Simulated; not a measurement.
# Strain and the gap of K2Te (antifluorite)

K2Te (antifluorite), relaxed with r2SCAN. The symmetry is Fm-3m (No. 225, cubic); conventional cell a = 8.182 Å, 45.64 Å³ an atom. Te has 8 K at 3.54 Å; K has 4 Te at 3.54 Å.

The axes x, y and z are those of this cell:
```
Te K
1.0
     0.00000    4.09087    4.09087
     4.09087    0.00000    4.09087
     4.09087    4.09087    0.00000
Te K
1 2
Direct
  0.00000 0.00000 0.00000
  0.25000 0.25000 0.25000
  0.75000 0.75000 0.75000
```

Unstrained: The PBE gap is indirect, 2.183 eV (L to Γ), below the direct gap of 2.235 eV at Γ. r2SCAN gives an indirect gap of 2.591 eV, from L to Γ; the least direct gap is 2.645 eV at Γ. With HSE06 the valence top lies at L and the conduction bottom at Γ, 2.935 eV higher; the smallest vertical gap, at Γ, is 2.981 eV. Meshes: PBE 6×6×6, r2SCAN 6×6×6, HSE06 4×4×4. Strains are changes of length per length. After each strain the atoms were relaxed again with r2SCAN within the symmetry that the strain leaves, so tilts or polar shifts that break it weren't tested; points keep the names that they have in the unstrained zone. Spin-unpolarised throughout; all numbers are computed.

Changes of the least gap in eV (an overlap counts as a negative gap):
```csv
strain,volume change (%),space group,PBE,r2SCAN,HSE06,"energy rise, r2SCAN (meV/atom)"
"biaxial +3.93 % in x and y, z held",+8.0,I4/mmm,-0.211,-0.212,-0.232,13.5
uniaxial +3.65 % along [111],+3.6,R-3m,-0.117,-0.118,-0.127,4.2
"epitaxial -1.07 % in the plane normal to [111], free normal strain +0.90 %",-1.3,R-3m,+0.009,+0.010,+0.013,0.8
```

Biaxial +3.93 % in x and y, z held. HSE06: the gap goes from 2.935 to 2.703 eV (-0.232 eV). Stress change with r2SCAN, compression positive: xx -1.12, yy -1.12, zz -0.56 GPa.

Uniaxial +3.65 % along [111], other directions held. HSE06: the gap goes from 2.935 to 2.808 eV (-0.127 eV). Stress change with r2SCAN, compression positive: xx -0.47, yy -0.47, zz -0.47, xy -0.16, xz -0.16, yz -0.16 GPa.

Epitaxial -1.07 % in the plane normal to [111], free normal strain +0.90 %. HSE06: the gap goes from 2.935 to 2.948 eV (+0.013 eV). Stress change with r2SCAN, compression positive: xx +0.18, yy +0.18, zz +0.18, xy -0.09, xz -0.09, yz -0.09 GPa.

Spin-orbit coupling is left out, which matters wherever the heavy atoms make up the band edges.

The meshes of the hybrids are coarse, so their gaps aren't converged to the digits shown.

Wall time of the runs with 3 atoms in the input: PBE single point (4 runs), 1.9 to 2.5 s each; r2SCAN single point (4 runs), 4.3 to 6.3 s each; HSE06 single point (4 runs), 43 to 87 s each. They ran on 2 to 4 threads of Arm Neoverse V1 (where recorded). This isn't a like-for-like benchmark. Some hosts were shared, so the times are rough. The program was a development build.
